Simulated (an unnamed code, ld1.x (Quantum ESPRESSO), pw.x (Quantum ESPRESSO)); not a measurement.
Equation-of-state test of one TM potential (Ru (Z = 44))

```
Element                 : ruthenium
Generator               : ld1.x (Quantum ESPRESSO) 7.5
Type                    : norm-conserving Troullier–Martins (Kleinman–Bylander form)
Functional              : PBE
Relativity              : scalar-relativistic
Frozen core             : [Kr]
Valence charge          : 8
Reference configuration : 4d7 5s0 5p1
Partial waves           : 5s (bound, empty): rc 2.80 bohr; 4d (bound): rc 1.70 bohr; 4f channel at -0.1 Ry: rc 2.95 bohr; 5p (bound): rc 3.85 bohr
Local potential         : the p channel
Core correction         : Bessel-smoothed model core inside 0.85 bohr
```

Atomic tests: cutoffs needed: 50 Ry and 60 Ry (the cutoffs (Ry, on a coarse ladder) from which the occupation-weighted sum of valence levels, in a spherical-Bessel basis at the reference potential, stays within 10 and 1 mRy of its value at 400 Ry); ghost test: no extra level below or beside the all-electron valence levels (s, d, f, p tested) (spherical-Bessel basis up to 400 Ry, 20 bohr box); configuration tests: 2 of 7 tests not solved or not reliable.

Crystal test: sc Ru in pw.x 7.5, no spin, 13³ k-points, Fermi–Dirac smearing 0.01 Ry, cutoffs 75/300 Ry. The reference is all-electron LAPW (unnamed code) with the same functional, mesh and smearing; V0 and B0 come from Birch–Murnaghan fits to the pressures at five volumes. Errors are pseudo minus all-electron; Δ is the rms difference of the E(V) curves that follow from these fits, minima aligned, over ±6 % about the mean V0. Mesh and smearing are coarse, so the numbers serve the comparison and aren't converged zero-temperature values; the lattice is a test structure that the element need not adopt.

| V (Å³/atom) | P all-electron (GPa) | P pseudo (GPa) |
| --- | --- | --- |
| 15.074 | 12.76 | 20.40 |
| 15.470 | 5.99 | 12.84 |
| 15.867 | 0.13 | 6.33 |
| 16.264 | -4.94 | 0.70 |
| 16.660 | -9.32 | -4.18 |

All-electron: a0 = 2.513 Å (V0 = 15.88 Å³/atom), B0 = 217.0 GPa.

Pseudopotential: mean pressure error (GPa): +6.29; a0 (Å): 2.536; a0 error (%): +0.92; B0 error (%): -2.8; Δ (meV/atom): 20.8. The largest radius (3.85 bohr) exceeds half the bond length (2.37 bohr), so the spheres overlap, which is one possible source of error among others. This is a poor potential for the solid. Atomic configuration tests: 2 of 7 tests not solved or not reliable. The logarithmic derivative shows an extra or strongly shifted pseudo pole above the reference energy (s near 1.08 Ry).

Task: At the middle volume, how do free energy and pressure move when the wave cutoff is lowered (ecutrho kept at four times it)?

Result:

```json
{"cutoff (Ry)": "34", "shift of F (meV/atom)": "+2906.4", "shift of P (GPa)": "-120.35"}
{"cutoff (Ry)": "45", "shift of F (meV/atom)": "+317.3", "shift of P (GPa)": "-21.98"}
{"cutoff (Ry)": "60", "shift of F (meV/atom)": "+2.7", "shift of P (GPa)": "-0.07"}
```

Input at the middle volume:

```
&control
  calculation='scf', prefix='x', pseudo_dir='./', outdir='./tmp', tstress=.true., disk_io='none'
/
&system
  ibrav=0, nat=1, ntyp=1, ecutwfc=75, ecutrho=300, nbnd=11,
  occupations='smearing', smearing='fd', degauss=0.01
/
&electrons
  conv_thr=1e-09, mixing_beta=0.4, electron_maxstep=70
/
ATOMIC_SPECIES
Ru 1.0 Ru.UPF
CELL_PARAMETERS angstrom
  2.51284060 0.00000000 0.00000000
  0.00000000 2.51284060 0.00000000
  0.00000000 0.00000000 2.51284060
ATOMIC_POSITIONS crystal
Ru 0.0000 0.0000 0.0000
K_POINTS automatic
13 13 13 0 0 0
```

```bash
pw.x < Ru.scf.in > Ru.scf.out
```

Lines of the output:

```
Message from routine setup:
     using ibrav=0 with symmetry is DISCOURAGED, use correct ibrav instead
     lattice parameter (alat)  =       4.7486  a.u.
     unit-cell volume          =     107.0758 (a.u.)^3
     number of electrons       =         8.00
     number of Kohn-Sham states=           11
     kinetic-energy cutoff     =      75.0000  Ry
     charge density cutoff     =     300.0000  Ry
     scf convergence threshold =      1.0E-09
     Exchange-correlation= PBE
     number of k points=    84  Fermi-Dirac smearing, width (Ry)=  0.0100
     iteration #  1     ecut=    75.00 Ry     beta= 0.40
     total energy              =     -55.35782805 Ry
     estimated scf accuracy    <       0.12227287 Ry
     iteration #  2     ecut=    75.00 Ry     beta= 0.40
     total energy              =     -55.37283717 Ry
     estimated scf accuracy    <       0.00392867 Ry
     iteration #  3     ecut=    75.00 Ry     beta= 0.40
     total energy              =     -55.37364487 Ry
     estimated scf accuracy    <       0.00015138 Ry
     iteration #  4     ecut=    75.00 Ry     beta= 0.40
     total energy              =     -55.37365043 Ry
     estimated scf accuracy    <       0.00000609 Ry
     iteration #  5     ecut=    75.00 Ry     beta= 0.40
     total energy              =     -55.37365189 Ry
     estimated scf accuracy    <       0.00000076 Ry
     iteration #  6     ecut=    75.00 Ry     beta= 0.40
     total energy              =     -55.37365203 Ry
     estimated scf accuracy    <          1.3E-09 Ry
     iteration #  7     ecut=    75.00 Ry     beta= 0.40
     the Fermi energy is    13.9313 ev
!    total energy              =     -55.37365203 Ry
     estimated scf accuracy    <          1.1E-10 Ry
     smearing contrib. (-TS)   =      -0.00649373 Ry
     The total energy is F=E-TS. E is the sum of the following terms:
     one-electron contribution =      11.31432090 Ry
     hartree contribution      =       3.21902309 Ry
     xc contribution           =     -31.66022446 Ry
     ewald contribution        =     -38.24027782 Ry
     convergence has been achieved in   7 iterations
          total   stress  (Ry/bohr**3)                   (kbar)     P=       63.26
     Message from routine punch:
     Nothing written, as per user request (disk_io='none')
```

The run at the middle volume (84 k-points, 7 iterations) took about 11 s on one core of a shared host (Neoverse-V1, 32 threads, 247 GiB, load 11).
